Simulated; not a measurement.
Relaxed sheet of GdSeI:

```
Gd Se I
1.0
     4.10053    0.00000    0.00000
    -2.05027    3.55116    0.00000
     0.00000    0.00000   32.00000
Gd Se I
1 1 1
Direct
  0.00000 0.00000 0.50749
  0.33333 0.66667 0.55379
  0.33333 0.66667 0.43872
```

Theory: DFT PBE+D3(BJ), scalar-relativistic, plane waves, PAW. Cutoff 420 eV; k points 9×9×1 on the computed 3-atom cell (Γ-centred); Gaussian smearing, width 0.02 eV; collinear spin with starting moments 7.6 0.0 0.0 μB. The sheet is isolated along c (Coulomb cut-off).

Atoms relax at each strain; gaps are the least on the k mesh and, where one was run, the band path; stress is positive in compression. Unstrained, the thickness is 3.682 Å; its gap was read on the k mesh alone and doesn't compare with the rows, so it is left out.

Task: How does it respond to biaxial strain?

Result: 
| strain (%) | ΔE (meV/cell) | σxx (N/m) | σyy (N/m) | gap | thickness (Å) |
| --- | --- | --- | --- | --- | --- |
| -4 | 88.9 | 2.64 | 2.64 | 1.66 eV | 3.783 |
| -2 | 21.3 | 1.22 | 1.22 | 1.73 eV | 3.731 |
| +2 | 20.3 | -1.07 | -1.07 | 1.43 eV | 3.636 |
| +4 | 78.4 | -2.00 | -2.00 | 1.26 eV | 3.594 |
| +7 | 228.6 | -3.17 | -3.17 | 1.02 eV | 3.538 |

The state reached may not be the lowest one. Spin-orbit coupling is left out, which matters for the bands of heavy elements. Without a Hubbard U the f levels lie too near the Fermi level, so gaps, band edges and the localisation of f electrons are unreliable. The sheet is a generated trial structure of the 1H type, which may not exist. Semilocal functionals without U can misjudge the magnetic state of such a slab.

The stresses at ±2 % give slopes of 57 (xx) and 57 N/m (yy), which are C11 + C12 and C22 + C12 of the sheet. The energy agrees: (ΔE₊ + ΔE₋)/(ε²·A) with A = 14.56 Å² is 115 N/m, against their sum of 115 N/m.

Wall time of the runs with 3 atoms in the input, where recorded: PBE+D3(BJ) cell relaxation, 22 s; PBE+D3(BJ) relaxation (5 runs), 30 to 41 s each. They ran on 4 threads of Intel Xeon 6975P-C (Granite Rapids). Launch command: `dft run input.yaml --threads 4 --pin off --max-ram 10240MiB --backend cpu --events-out ev --progress --plain --runs-dir out`. Each time covers all that its run computed. The hosts were shared, so the times are rough. The program was a development build.
